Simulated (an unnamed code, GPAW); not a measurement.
**Ballistic transport through a Mo chain with a C atom bridging one bond, cheap and dear**

Wanted: the zero-bias transmission of a Mo chain with a C atom bridging one bond on a ladder of levels, with run times.

Program: GPAW 26.7.0 and the unnamed code. Level of theory: unnamed-code plane waves; Landauer transmission by layers, zero bias, in the first sound run; inputs show where later runs differ. Results are calculated unless marked as measured.

Most raw output is cut from this account.

### 1. Set-up

The cell holds 15 atoms: 14 Mo and 1 C. Cell: a = 9.000 Å, b = 9.000 Å, c = 31.700 Å, α = 90.0°, β = 90.0°, γ = 90.0°. Regions: left lead, 7 atoms (7 Mo); channel, 1 atom (1 C); right lead, 7 atoms (7 Mo). Vacuum lies along a and b. The structure is stacked along c, and the current runs across the ab planes.

### 2. Plane waves, PBE

A plane-wave run comes first: its basis does not favour the atoms, so it serves as the reference for the orbital bases.

File input.yaml:

```yaml
crystal:
  lattice:
    - [9.0, 0.0, 0.0]
    - [0.0, 9.0, 0.0]
    - [0.0, 0.0, 31.7]
  atoms:
    - { symbol: Mo, position: [0.5, 0.5, 0.035488959] }
    - { symbol: Mo, position: [0.5, 0.5, 0.106466877] }
    - { symbol: Mo, position: [0.5, 0.5, 0.177444795] }
    - { symbol: Mo, position: [0.5, 0.5, 0.2484227129] }
    - { symbol: Mo, position: [0.5, 0.5, 0.3194006309] }
    - { symbol: Mo, position: [0.5, 0.5, 0.3903785489] }
    - { symbol: Mo, position: [0.5, 0.5, 0.4613564669] }
    - { symbol: C, position: [0.635716162, 0.5, 0.5] }
    - { symbol: Mo, position: [0.5, 0.5, 0.5386435331] }
    - { symbol: Mo, position: [0.5, 0.5, 0.6096214511] }
    - { symbol: Mo, position: [0.5, 0.5, 0.6805993691] }
    - { symbol: Mo, position: [0.5, 0.5, 0.7515772871] }
    - { symbol: Mo, position: [0.5, 0.5, 0.822555205] }
    - { symbol: Mo, position: [0.5, 0.5, 0.893533123] }
    - { symbol: Mo, position: [0.5, 0.5, 0.964511041] }
kpoints:
  mp_grid: { grid: [1, 1, 3] }
hamiltonian:
  xc: pbe
scf:
  occupations: { method: fermi_dirac, width: 0.1 }
output:
  transmission:
    leads: [[0, 1]]
    e_range: [-2, 2]
    de: 0.05
    kmesh: [1, 1]
    reduced_basis: true
  write_potential: true
  write_density: true
  volumetric_format: npy
  elf: true
```

The run is started by

```sh
$ dft run input.yaml --threads 2 --pin off --max-ram 4096MiB --backend cpu --events-out ev --progress --plain --runs-dir out
```

Run time: 27 min. Hardware: 2 threads of Arm Neoverse V2, shared host; peak memory 3.1 GiB.

Numbers from this step:

```
free energy                                             : -69568.0331 eV
smearing term TS                                        : 0.9959 eV
symmetry operations                                     : 4
lead level                                              : 0 eV from the Fermi level
transmission at the Fermi level (one spin)              : 5.033
open channels of the lead at the Fermi level (one spin) : 6
step of the potential along the lead                    : 4.2 meV
offset of the lead                                      : 0 Å
```

One spin. Transmission, zone mean against energy, zero at the Fermi level:

```csv
energy (eV),"transmission, zone mean"
-2.00,1.51
-1.85,1.50
-1.70,1.52
-1.60,1.54
-1.45,1.61
-1.30,1.94
-1.15,2.26
-1.05,2.50
-0.90,2.99
-0.75,3.88
-0.60,4.25
-0.50,4.43
-0.35,4.73
-0.20,4.87
-0.05,4.98
0.00,5.03
0.05,4.96
0.20,5.11
0.35,5.15
0.40,5.15
0.50,5.14
0.60,5.11
0.75,5.01
0.90,4.83
1.05,4.53
1.15,4.26
1.30,3.64
1.45,2.74
1.60,2.46
1.70,2.26
1.85,1.94
2.00,1.57
```

One spin. The open channels, zone mean by energy, zero at the Fermi level:

```csv
energy (eV),"open channels, zone mean"
-2.00,3
-1.90,3
-1.80,3
-1.70,3
-1.55,3
-1.45,3
-1.35,4
-1.25,4
-1.15,4
-1.05,4
-0.90,4
-0.80,6
-0.70,6
-0.60,6
-0.50,6
-0.40,6
-0.25,6
-0.15,6
-0.05,6
0.00,6
0.05,6
0.15,6
0.25,6
0.40,6
0.50,6
0.60,6
0.70,6
0.80,6
0.90,6
1.05,6
1.15,6
1.25,6
1.35,6
1.45,4
1.55,4
1.70,4
1.80,4
1.90,4
2.00,4
```

Crystal 0, spin -, k parallel (0, 0); distinct values, listed up to 1.5 1/Å. Table of Im kz of the slowest decaying states by energy, zero at the Fermi level:

```csv
energy (eV),decay 1 (Å⁻¹),decay 2 (Å⁻¹),decay 3 (Å⁻¹),decay 4 (Å⁻¹)
-2.000,0.404,0.684,0.686,1.17
-1.800,0.325,0.625,0.627,1.14
-1.600,0.221,0.558,0.560,1.12
-1.400,0.481,0.483,1.09,1.09
-1.200,0.385,0.388,1.07,1.07
-1.000,0.251,0.255,1.04,1.04
-0.800,1.02,1.02,1.14,1.25
-0.600,0.989,0.989,1.11,1.23
-0.400,0.961,0.961,1.09,1.21
-0.200,0.932,0.932,1.07,1.18
0.000,0.902,0.902,1.04,1.16
0.200,0.871,0.871,1.01,1.14
0.400,0.838,0.838,0.988,1.11
0.600,0.804,0.804,0.960,1.09
0.800,0.768,0.768,0.932,1.06
1.000,0.730,0.730,0.903,1.04
1.200,0.689,0.689,0.874,1.01
1.400,0.0823,0.0827,0.644,0.645
1.600,0.242,0.242,0.595,0.595
1.800,0.325,0.325,0.537,0.537
2.000,0.385,0.385,0.465,0.465
```

Crystal 0, spin -, k parallel (0, 0). Table of Re kz of states that move upwards by energy, zero at the Fermi level:

```csv
energy (eV),channel 1 = channel 2 (Å⁻¹),channel 3 (Å⁻¹),channel 4 (Å⁻¹),channel 5 (Å⁻¹),channel 6 (Å⁻¹)
-2.00,-0.905,0.433,-,-,-
-1.85,-0.876,0.450,-,-,-
-1.70,-0.849,0.466,-,-,-
-1.50,-0.815,0.487,-,-,-
-1.35,-0.789,0.147,0.503,-,-
-1.20,-0.765,0.252,0.520,-,-
-1.05,-0.741,0.323,0.537,-,-
-0.90,-0.718,0.380,0.555,-,-
-0.70,-0.687,0.262,0.265,0.441,0.581
-0.55,-0.664,0.372,0.374,0.479,0.602
-0.40,-0.642,0.458,0.460,0.511,0.626
-0.25,-0.619,0.533,0.535,0.537,0.653
-0.10,-0.597,0.559,0.602,0.603,0.681
0.00,-0.582,0.573,0.645,0.646,0.700
0.10,-0.567,0.585,0.686,0.687,0.719
0.25,-0.545,0.602,0.747,0.748,0.749
0.40,-0.523,0.617,0.778,0.807,0.808
0.55,-0.500,0.632,0.808,0.867,0.867
0.70,-0.476,0.646,0.836,0.928,0.928
0.90,-0.444,0.664,0.874,1.01,1.01
1.05,-0.419,0.678,0.903,1.09,1.09
1.20,-0.393,0.690,0.931,1.17,1.17
1.35,-0.364,0.703,0.958,1.31,1.31
1.50,-0.333,0.716,0.986,-,-
1.70,-0.283,0.733,1.02,-,-
1.85,-0.234,0.745,1.05,-,-
2.00,-0.157,0.757,1.08,-,-
```

The electrostatic potential energy of an electron (with the applied field's), less the Fermi level, planar mean oscillates, so the rows of the table below give means over windows of 2.2 Å about each position, cut where the curve ends. Its maxima inside the range that stand out by 2 % of the span (Å: eV): 2.2: 3.99, 4.5: 4.00, 6.8: 4.01, 9.0: 4.00, 11.3: 4.02, 13.5: 3.99, 15.6: 3.25, 16.1: 3.25, 18.2: 3.99, 20.4: 4.02, 22.7: 4.00, 24.9: 4.01, 27.2: 4.00, 29.5: 3.99. Its first 14 minima: 1.2: 2.01, 3.4: 2.01, 5.6: 2.01, 7.9: 2.02, 10.1: 2.01, 12.3: 2.04, 14.7: 2.06, 15.8: 3.17, 17.0: 2.06, 19.4: 2.04, 21.6: 2.01, 23.8: 2.02, 26.1: 2.01, 28.3: 2.01.

The electrostatic potential energy of an electron (with the applied field's), less the Fermi level, planar mean by z; means over each step:

```csv
z (Å),"electrostatic potential energy of an electron (with the applied field's), less the Fermi level, planar mean (eV)"
1.10,3.00
3.30,3.00
5.50,3.00
7.70,3.01
9.90,3.01
12.10,3.03
14.30,2.99
16.50,2.80
18.70,3.04
20.90,3.05
23.10,3.04
25.30,3.04
27.50,3.04
29.70,3.04
```

The valence density, planar mean oscillates, so the rows of the table below give means over windows of 2.2 Å about each position, cut where the curve ends. Its maxima inside the range that stand out by 2 % of the span (Å: e/Å³): 1.2: 0.135, 3.4: 0.136, 5.6: 0.135, 7.9: 0.135, 10.1: 0.136, 12.3: 0.136, 14.7: 0.138, 17.0: 0.138, 19.4: 0.136, 21.6: 0.136, 23.8: 0.135, 26.1: 0.135, 28.3: 0.136, 30.5: 0.135. Its minima: 2.2: 0.0292, 4.5: 0.0293, 6.8: 0.0290, 9.0: 0.0291, 11.3: 0.0294, 13.5: 0.0282, 15.8: 0.0599, 18.2: 0.0282, 20.4: 0.0294, 22.7: 0.0291, 24.9: 0.0290, 27.2: 0.0293, 29.5: 0.0292.

The valence density, planar mean by z; means over each step:

```csv
z (Å),"valence density, planar mean (e/Å³)"
1.10,0.0779
3.30,0.0779
5.50,0.0779
7.70,0.0778
9.90,0.0777
12.10,0.0779
14.30,0.0814
16.50,0.0906
18.70,0.0765
20.90,0.0765
23.10,0.0763
25.30,0.0761
27.50,0.0760
29.70,0.0758
```

ELF in the ca plane at fractional y = 0.500, with atoms of Mo and C within 0.2 Å of it. It is the smooth field of the valence electrons, not physical close to the nuclei.

Values, 13 rows by 16 columns, each cell a mean:
```
0.01 0.01 0.01 0.01 0.01 0.01 0.00 0.00 0.00 0.00 0.00 0.00 0.01 0.01 0.01 0.01
0.03 0.03 0.03 0.04 0.05 0.02 0.01 0.03 0.10 0.07 0.01 0.01 0.04 0.05 0.03 0.03
0.12 0.13 0.12 0.14 0.18 0.07 0.04 0.19 0.51 0.42 0.08 0.05 0.11 0.19 0.11 0.14
0.21 0.27 0.25 0.25 0.36 0.14 0.17 0.46 0.80 0.77 0.24 0.16 0.20 0.39 0.18 0.31
0.22 0.30 0.27 0.25 0.37 0.18 0.29 0.39 0.54 0.68 0.25 0.26 0.21 0.40 0.20 0.35
0.57 0.45 0.50 0.53 0.42 0.60 0.36 0.58 0.54 0.55 0.51 0.42 0.59 0.37 0.62 0.38
0.59 0.52 0.55 0.57 0.48 0.60 0.41 0.61 0.43 0.55 0.57 0.48 0.60 0.43 0.60 0.44
0.46 0.38 0.40 0.43 0.36 0.48 0.28 0.52 0.36 0.41 0.44 0.33 0.47 0.33 0.50 0.33
0.20 0.29 0.25 0.25 0.36 0.19 0.25 0.10 0.27 0.16 0.13 0.26 0.20 0.40 0.18 0.34
0.19 0.23 0.21 0.24 0.33 0.21 0.22 0.08 0.17 0.11 0.12 0.24 0.23 0.35 0.18 0.26
0.08 0.09 0.08 0.11 0.15 0.12 0.11 0.05 0.08 0.06 0.07 0.12 0.13 0.15 0.08 0.09
0.02 0.02 0.02 0.03 0.04 0.04 0.03 0.02 0.02 0.02 0.02 0.03 0.04 0.04 0.02 0.02
0.01 0.00 0.00 0.01 0.01 0.01 0.00 0.00 0.00 0.00 0.00 0.00 0.01 0.01 0.01 0.00
```
Columns run along c (16.0 Å, from fractional 0.23 to 0.73 of the cell), rows up along a (9.0 Å). Atoms in or near the plane, at fractional coordinates: Mo at (0.25, 0.50), Mo at (0.32, 0.50), Mo at (0.39, 0.50), Mo at (0.46, 0.50), C at (0.50, 0.64), Mo at (0.54, 0.50), Mo at (0.61, 0.50), Mo at (0.68, 0.50).

Valence density in the ca plane at fractional y = 0.500, with atoms of Mo and C within 0.2 Å of it. It is the smooth field of the valence electrons, not physical close to the nuclei.

Values in e/Å³, 13 rows by 16 columns, each cell a mean:
```
0.0 0.0 0.0 0.0 0.0 0.0 0.0 0.0 0.0 0.0 0.0 0.0 0.0 0.0 0.0 0.0
0.0 0.0 0.0 0.0 0.0 0.0 0.0 0.0 0.0 0.0 0.0 0.0 0.0 0.0 0.0 0.0
0.0 0.0 0.0 0.0 0.0 0.0 0.0 0.0 0.0 0.0 0.0 0.0 0.0 0.0 0.0 0.0
0.0 0.0 0.0 0.0 0.0 0.0 0.0 0.1 0.5 0.3 0.0 0.0 0.0 0.0 0.0 0.0
0.2 0.2 0.2 0.2 0.2 0.2 0.1 0.4 1.5 1.1 0.2 0.2 0.2 0.2 0.2 0.2
2.8 1.5 2.0 2.3 1.2 3.0 0.8 3.2 1.7 2.5 2.2 1.3 3.0 0.8 3.2 0.9
5.1 2.9 3.7 4.4 2.3 5.6 1.5 5.9 1.7 3.9 4.2 2.5 5.5 1.5 5.9 1.7
1.6 0.9 1.1 1.3 0.7 1.7 0.5 1.8 0.5 1.1 1.3 0.7 1.7 0.5 1.8 0.5
0.1 0.1 0.1 0.1 0.1 0.1 0.1 0.1 0.1 0.1 0.1 0.1 0.1 0.1 0.1 0.1
0.0 0.0 0.0 0.0 0.0 0.0 0.0 0.0 0.0 0.0 0.0 0.0 0.0 0.0 0.0 0.0
0.0 0.0 0.0 0.0 0.0 0.0 0.0 0.0 0.0 0.0 0.0 0.0 0.0 0.0 0.0 0.0
0.0 0.0 0.0 0.0 0.0 0.0 0.0 0.0 0.0 0.0 0.0 0.0 0.0 0.0 0.0 0.0
0.0 0.0 0.0 0.0 0.0 0.0 0.0 0.0 0.0 0.0 0.0 0.0 0.0 0.0 0.0 0.0
```
Columns run along c (16.0 Å, from fractional 0.23 to 0.73 of the cell), rows up along a (9.0 Å). Atoms in or near the plane, at fractional coordinates: Mo at (0.25, 0.50), Mo at (0.32, 0.50), Mo at (0.39, 0.50), Mo at (0.46, 0.50), C at (0.50, 0.64), Mo at (0.54, 0.50), Mo at (0.61, 0.50), Mo at (0.68, 0.50).

Electrostatic potential energy in the ca plane at fractional y = 0.500, with atoms of Mo and C within 0.2 Å of it. With pseudopotentials it is smooth inside the atoms' cores, unlike the true potential.

Ten even steps from '0' (-74 eV) to '9' (3 eV), each cell a mean:
```
99999999999999999999999999999999999999999999
99999999999999999999999999999999999999999999
99999999999999999999999999999999999999999999
99999999999999999999999999999999999999999999
99999999999999999999999999999999999999999999
99999999999999999999999999999999999999999999
99999999999999999999999889999999999999999999
99999999999999999999998326999999999999999999
98899998889999889999886104889999988999988999
76568886568886568887556335656888756788755788
41136851026862015863114675202576301477311377
20015730004740003751002774000375100266100166
30016740015751004751003785100476100376200267
63357864347874346875336887434687533688533588
87789988788988788988778998877899877899877899
99999999999999999999999999999999999999999999
99999999999999999999999999999999999999999999
99999999999999999999999999999999999999999999
99999999999999999999999999999999999999999999
99999999999999999999999999999999999999999999
99999999999999999999999999999999999999999999
99999999999999999999999999999999999999999999
99999999999999999999999999999999999999999999
99999999999999999999999999999999999999999999
```
Columns run along c (16.0 Å, from fractional 0.23 to 0.73 of the cell; values clipped at the 3rd and 97th percentile), rows up along a (9.0 Å). Atoms in or near the plane, at fractional coordinates: Mo at (0.25, 0.50), Mo at (0.32, 0.50), Mo at (0.39, 0.50), Mo at (0.46, 0.50), C at (0.50, 0.64), Mo at (0.54, 0.50), Mo at (0.61, 0.50), Mo at (0.68, 0.50).

T at the Fermi level is 5.03 of 6 open channels a spin.

### 3. Double-zeta polarised basis

The script solves lead and junction separately, takes H and S in the orbital basis, and joins semi-infinite leads through their self-energies; the dzp basis is the working standard.

This step: GPAW LCAO, PAW setups; Landauer transmission from Green's functions with principal layers (ASE), zero bias (GPAW 26.7.0).

File run.py:

```python
import json
import numpy as np
from ase import Atoms
from ase.transport.calculators import TransportCalculator
from gpaw import GPAW, FermiDirac
from gpaw.lcao.tools import get_lcao_hamiltonian
from scipy.linalg import eigh

# The junction with lead layers at both ends, along the third cell vector
device = Atoms(
    ['Mo', 'Mo', 'Mo', 'Mo', 'Mo', 'Mo', 'Mo', 'C', 'Mo', 'Mo', 'Mo', 'Mo', 'Mo', 'Mo', 'Mo'],
    positions=[
        [4.50000, 4.50000, 1.12500],
        [4.50000, 4.50000, 3.37500],
        [4.50000, 4.50000, 5.62500],
        [4.50000, 4.50000, 7.87500],
        [4.50000, 4.50000, 10.12500],
        [4.50000, 4.50000, 12.37500],
        [4.50000, 4.50000, 14.62500],
        [5.72145, 4.50000, 15.85000],
        [4.50000, 4.50000, 17.07500],
        [4.50000, 4.50000, 19.32500],
        [4.50000, 4.50000, 21.57500],
        [4.50000, 4.50000, 23.82500],
        [4.50000, 4.50000, 26.07500],
        [4.50000, 4.50000, 28.32500],
        [4.50000, 4.50000, 30.57500]],
    cell=[[9.0, 0.0, 0.0], [0.0, 9.0, 0.0], [0.0, 0.0, 31.7]],
    pbc=True)

# One principal layer of the lead: the first 5 atoms of the device
lead = Atoms(
    ['Mo', 'Mo', 'Mo', 'Mo', 'Mo'],
    positions=[
        [4.50000, 4.50000, 1.12500],
        [4.50000, 4.50000, 3.37500],
        [4.50000, 4.50000, 5.62500],
        [4.50000, 4.50000, 7.87500],
        [4.50000, 4.50000, 10.12500]],
    cell=[[9.0, 0.0, 0.0], [0.0, 9.0, 0.0], [0.0, 0.0, 11.25]],
    pbc=True)

settings = dict(mode='lcao', basis='dzp', xc='PBE', h=0.2,
                occupations=FermiDirac(0.1), maxiter=250,
                mixer=dict(beta=0.1, nmaxold=8, weight=100.0),
                convergence=dict(density=0.0001))
energies = np.arange(-2, 2 + 1e-9, 0.05)
eta = 0.0001
n1, n2 = 1, 1
# k and -k transmit alike, so half of the mesh across the current serves
mesh = [(i, j) for i in range(n1) for j in range(n2) if (i, j) <= (-i % n1, -j % n2)]
weights = np.array([1 if (i, j) == (-i % n1, -j % n2) else 2 for i, j in mesh]) / (n1 * n2)

# [... helper functions left out ...]
fermi_lead = ground_state(lead, (1, 1, 10), 'lead.txt')
fermi_device = ground_state(device, (1, 1, 3), 'device.txt')
# [... loop over the mesh left out, but for ...]
        # Shift the lead onto the potential of the device's first layer
        shift = ((H[:, 0, 0] - H0[:, 0, 0]) / S0[0, 0]).real.mean()
# [...]
kT = 8.617333e-5 * 77
bias = [0.1, 0.2, 0.5, 1.0, 1.5, 2.0]
# [... integrals and printing left out ...]
```

The run is started by

```sh
$ OMP_NUM_THREADS=1 OPENBLAS_NUM_THREADS=2 python run.py
```

Numbers from this step:

| Property | Result |
| --- | --- |
| conductance | 5.043 G₀ |
| largest coupling past the next principal layer | 2.80e-5 eV |
| largest misfit of the first principal layer | 0.02976 eV |
| shift that aligns the lead | 0.006067 eV |
| basis functions of the junction | 419 |
| basis functions of a principal layer | 145 |
| transmission at the Fermi level (one spin) | 5.044 |

One spin. Transmission, zone mean against energy, zero at the Fermi level:

energy (eV), transmission, zone mean and a bar from the least value:
```
    -2.00       1.56 ###
    -1.90       1.55 ###
    -1.80       1.55 ###
    -1.70       1.55 ###
    -1.55       1.57 ###
    -1.45       1.70 ####
    -1.35       1.86 #####
    -1.25       2.02 #######
    -1.15       2.21 ########
    -1.05       2.42 ##########
    -0.90       2.82 #############
    -0.80       3.53 ##################
    -0.70       3.92 #####################
    -0.60       4.21 #######################
    -0.50       4.41 ########################
    -0.40       4.59 ##########################
    -0.25       4.83 ###########################
    -0.15       4.93 ############################
    -0.05       5.01 #############################
     0.00       5.04 #############################
     0.05       5.07 #############################
     0.15       5.13 ##############################
     0.25       5.17 ##############################
     0.40       5.19 ##############################
     0.50       5.17 ##############################
     0.60       5.12 #############################
     0.70       5.04 #############################
     0.80       4.94 ############################
     0.90       4.79 ###########################
     1.05       4.44 #########################
     1.15       4.15 ######################
     1.25       3.77 ####################
     1.35       3.03 ##############
     1.45       2.69 ############
     1.55       2.49 ##########
     1.70       2.16 ########
     1.80       1.92 ######
     1.90       1.63 ####
     2.00       1.12
```

Not self-consistent under bias; the bias window is split evenly. Current through one cell, from the zero-bias transmission against bias:

```csv
bias (V),"current through one cell, from the zero-bias transmission (mA)"
0.100,0.0391
0.200,0.0781
0.500,0.195
1.000,0.385
1.500,0.563
2.000,0.715
```

The transmission of the three most open eigenchannels by energy, zero at the Fermi level:

```csv
energy (eV),channel 1,channel 2,channel 3
-2.000,0.999,0.443,0.118
-1.800,0.998,0.503,0.0463
-1.600,0.995,0.562,0.00109
-1.400,0.993,0.697,0.0533
-1.200,0.995,0.768,0.191
-1.000,0.995,0.808,0.440
-0.800,0.988,0.834,0.820
-0.600,0.985,0.896,0.876
-0.400,0.985,0.924,0.921
-0.200,0.987,0.958,0.941
0.000,0.991,0.982,0.948
0.200,0.996,0.988,0.950
0.400,0.997,0.959,0.942
0.600,0.994,0.964,0.921
0.800,0.989,0.969,0.914
1.000,0.980,0.969,0.905
1.200,0.965,0.954,0.893
1.400,0.939,0.880,0.814
1.600,0.893,0.886,0.554
1.800,0.889,0.793,0.231
2.000,0.853,0.269,6.9e-4
```

At the Fermi level T is 5.04 against 5.03 in plane waves. Couplings past the next layer reach 2.8e-5 eV, small enough to drop; the matrix elements of the cell's first layer differ from the bulk lead's by up to 0.030 eV. That layer keeps its own values in the calculation, and only beyond it is the lead taken as perfect. The Fermi levels of lead and junction count from different zeros of potential, one for each periodic cell; with both set to zero, the small remaining shift is what aligns them. By hand: G = 5.043 × 77.48 μS = 391 μS, a resistance of 2.56 kΩ; at 0.1 V a linear junction would pass 39.1 μA, and the integral over the bias window gives 39.1 μA.

(Part 1 of 2 ends here.)

[Logs are printed without paths, hosts, clocks, repeated set-up lines and the standing remarks that a program may print on its own settings, such as how far it seeks lower states.]

[Hosts, paths, dates, database ids (printed as entryN), source tags and the programs' standing remarks are cut or masked in the printed files.]
